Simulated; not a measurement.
Theory: DFT PBE, scalar-relativistic, plane waves, PAW. All cells share a 420 eV cutoff and Γ-centred k meshes spaced at most about 0.3 Å⁻¹ (about 0.25 or finer for metals, 2π included). No spin polarisation.

Temperature and zero-point effects are left out.

Compare these two cells of TiSi6Mo, each relaxed at this level.

A.

Space group R3m:H (No. 160). a = 7.431 Å, b = 7.431 Å, c = 7.482 Å, α = 90.00°, β = 90.00°, γ = 120.00°
| atom | site | symmetry | x | y | z |
| --- | --- | --- | --- | --- | --- |
| Ti | 3a | 3m | 0.0000 | 0.0000 | 0.7102 |
| Si | 18c | 1 | 0.3358 | 0.9986 | 0.5680 |
| Mo | 3a | 3m | 0.0000 | 0.0000 | 0.0979 |

B.

Space group Amm2 (No. 38). a = 3.900 Å, b = 3.438 Å, c = 17.463 Å, α = 90.00°, β = 90.00°, γ = 90.00°
```
atom  site  symmetry       x       y       z
  Ti    2a       mm2  0.0000  0.5000  0.4229
  Si    2a       mm2  0.0000  0.0000  0.3112
  Si    2a       mm2  0.0000  0.0000  0.1746
  Si    2b       mm2  0.5000  0.5000  0.1862
  Si    2b       mm2  0.5000  0.5000  0.3199
  Si    2a       mm2  0.0000  0.5000  0.0461
  Si    2b       mm2  0.5000  0.0000  0.4585
  Mo    2b       mm2  0.5000  0.0000  0.0805
```

Problem. Which form is favoured at zero pressure, and by what margin per atom?

Solution. B is lower, by 105 meV/atom. A has space group R3m (No. 160), 14.9 Å³/atom and no gap on its mesh; B has space group Amm2 (No. 38), 14.6 Å³/atom and no gap. Counting Si atoms around Mo and Ti (those within 1.25 times the shortest such distance or 1.15 times the sum of covalent radii), A has Ti 12, Mo 12 and B has Ti 10, Mo 10. A holds Si–Si bonds in all directions (shortest 2.43 Å); B holds Si–Si nets (shortest 2.33 Å). In A, around Ti lie 12 Si at 2.72–2.84 Å and 1 Mo at 2.90 Å; Si has 5 Si at 2.43–2.52 Å, 1 Mo at 2.68 Å, 2 Ti at 2.72–2.84 Å and 1 Mo at 2.86 Å; Mo is surrounded by 6 Si at 2.68 Å, 6 Si at 2.86 Å and 1 Ti at 2.90 Å. In B, around Ti lie 10 Si at 2.60–2.75 Å and 2 Mo at 3.37 Å; around Si on its first site lie 1 Si at 2.39 Å, 2 Ti at 2.60 Å and 4 Si at 2.60 Å; Mo has 10 Si at 2.52–2.74 Å and 2 Ti at 3.37 Å; 5 more sites not described. Both come from invented guesses.

Cells relaxed within their symmetry can be saddle points.
